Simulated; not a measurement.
The calculation used DFT PBE, scalar-relativistic, plane waves, PAW. Cutoff 420 eV, Γ-centred meshes of about 0.25 Å⁻¹ or finer for metals and 0.3 Å⁻¹ for insulators (2π included), Gaussian smearing. These runs have no spin polarisation.

Temperature and zero-point effects are left out.

Two forms of Hf3TiO3 were relaxed alike.

A.

```
CELL_PARAMETERS angstrom
4.48144 0.00000 0.00000
0.00000 4.48144 0.00000
0.00000 0.00000 4.48144
ATOMIC_POSITIONS crystal
Hf 0.00000 0.50000 0.50000
Hf 0.50000 0.00000 0.50000
Hf 0.50000 0.50000 0.00000
Ti 0.00000 0.00000 0.00000
O 0.50000 0.00000 0.00000
O 0.00000 0.50000 0.00000
O 0.00000 0.00000 0.50000
```

B.

```
CELL_PARAMETERS angstrom
4.46831 0.00000 0.00000
0.00000 4.46831 0.00000
0.00000 0.00000 4.50945
ATOMIC_POSITIONS crystal
Hf 0.00000 0.50000 0.50000
Hf 0.50000 0.50000 0.00000
Hf 0.50000 0.00000 0.50000
Ti 0.00000 0.00000 0.00000
O 0.00000 0.50000 0.00000
O 0.50000 0.50000 0.50000
O 0.50000 0.00000 0.00000
```

Question: Which arrangement of the elements on these sites is preferred, and by what margin?

Answer: A is lower, by 42 meV/atom. The two share one framework of sites and differ in which element sits where. A has space group Pm-3m (No. 221), 12.9 Å³/atom and no gap on its mesh; B has space group P4/mmm (No. 123), 12.9 Å³/atom and no gap. Counting O atoms around Hf and Ti (those within 1.25 times the shortest such distance or 1.15 times the sum of covalent radii; a slash parts the counts of unlike sites), A has Hf 4, Ti 6 and B has Hf 4/6, Ti 4. Both come from trial cells of a structure search, whose lowest cell (P4mm, 13.5 Å³/atom) lies 85 meV/atom below the lower of the two.

These runs have no spin–orbit coupling, which can matter for Hf. Trial moments fell under 0.15 μB along the way in Pm-3m and P4/mmm; another start might hold them. Cells relaxed within their symmetry can be saddle points.

Time and hardware: 5 of the runs behind this (PBE cell relaxation; inputs of 7 atoms) took 94 s to 5.9 min of wall time each (median 2.9 min), on one thread of Intel Xeon at 2.5 GHz (Skylake/Cascade Lake). Launch command: `dft run input.yaml --threads 1 --pin off --max-ram 2560MiB --backend cpu --events-out ev --progress --plain --runs-dir out`. The hosts were shared, and the program was a development build.
